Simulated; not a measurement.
KI (CsCl type), relaxed with r2SCAN, was run under altered settings. All numbers are computed, without spin polarisation but where a row says otherwise.

```
K I
1.0
     4.29094    0.00000    0.00000
     0.00000    4.29094    0.00000
     0.00000    0.00000    4.29094
K I
1 1
Cartesian
  0.0000 0.0000 0.0000
  2.1455 2.1455 2.1455
```

The base run's other keys:
```yaml
kpoints:
  mp_grid: { grid: [4, 4, 4] }
hamiltonian:
  xc: hse06
scf:
  occupations: { method: fixed }
  n_extra_bands: 4
```

It takes 10 iterations with 1551 plane waves at 420 eV and 10 k points, and leaves a mean stress of +0.30 GPa. The gap over this mesh is 4.310 eV.

Outcomes, with energy and stress as changes against the base:
```csv
setting,outcome,ΔF (meV/atom),Δ mean stress (GPa),gap on the mesh (eV),iterations
"PBE hybrid, exx coeff 0.15, unscreened",converged,–,+0.1,4.318,9
"PBE hybrid, exx coeff 0.2, omega 0.5 1/Å",converged,–,+0.1,3.712,9
"scf.exx.q_mesh: [3, 3, 3]",refused,–,–,–,–
hamiltonian.dispersion: d4,converged,-169,-0.7,4.310,10
hamiltonian.dispersion: d3bj,converged,-360,-1.4,4.310,10
```
A dash marks a value that wasn't obtained or can't be compared. Stress is positive in compression.

- PBE hybrid, exx coeff 0.15, unscreened. That is 15 % exact exchange, at all ranges, against HSE06's 25 % screened at 0.208 1/Å. The mean stress moves by +0.1 GPa and the gap on the mesh by +0.007 eV (to 4.318). Totals of different functionals aren't comparable.
- PBE hybrid, exx coeff 0.2, omega 0.5 1/Å. That is 20 % exact exchange, screened with ω = 0.5 1/Å, against HSE06's 25 % screened at 0.208 1/Å. The mean stress moves by +0.1 GPa and the gap on the mesh by -0.598 eV (to 3.712). Totals of different functionals aren't comparable.
- scf.exx.q_mesh: [3, 3, 3]. It is rejected at once. Error: invalid value for `scf.exx.q_mesh`: must divide elementwise kpoints.mp_grid.grid
- hamiltonian.dispersion: d4. The free energy moves by -169 meV an atom, the mean stress by -0.7 GPa and the gap on the mesh by 0.000 eV (to 4.310). A pairwise correction adds to energy, forces and stress and leaves the bands alone.
- hamiltonian.dispersion: d3bj. The free energy moves by -360 meV an atom, the mean stress by -1.4 GPa and the gap on the mesh by 0.000 eV (to 4.310). A pairwise correction adds to energy, forces and stress and leaves the bands alone.

Spin-orbit coupling is left out, which matters wherever the heavy atoms make up the band edges.

The stress of a hybrid is loosely converged in these runs.

The meshes of the hybrids are coarse, so their gaps aren't converged to the digits shown.

Run times: 5 of the runs behind this (inputs of 2 atoms) needed 44 to 56 s of wall time each (median 50 s), on 4 threads (processor not recorded). Of these: HSE06 single point, 56 s. Launch command: `dft run input.yaml --threads 4 --pin off --max-ram 3686MiB --backend cpu --events-out ev --progress --plain --runs-dir out`. The program was a development build.
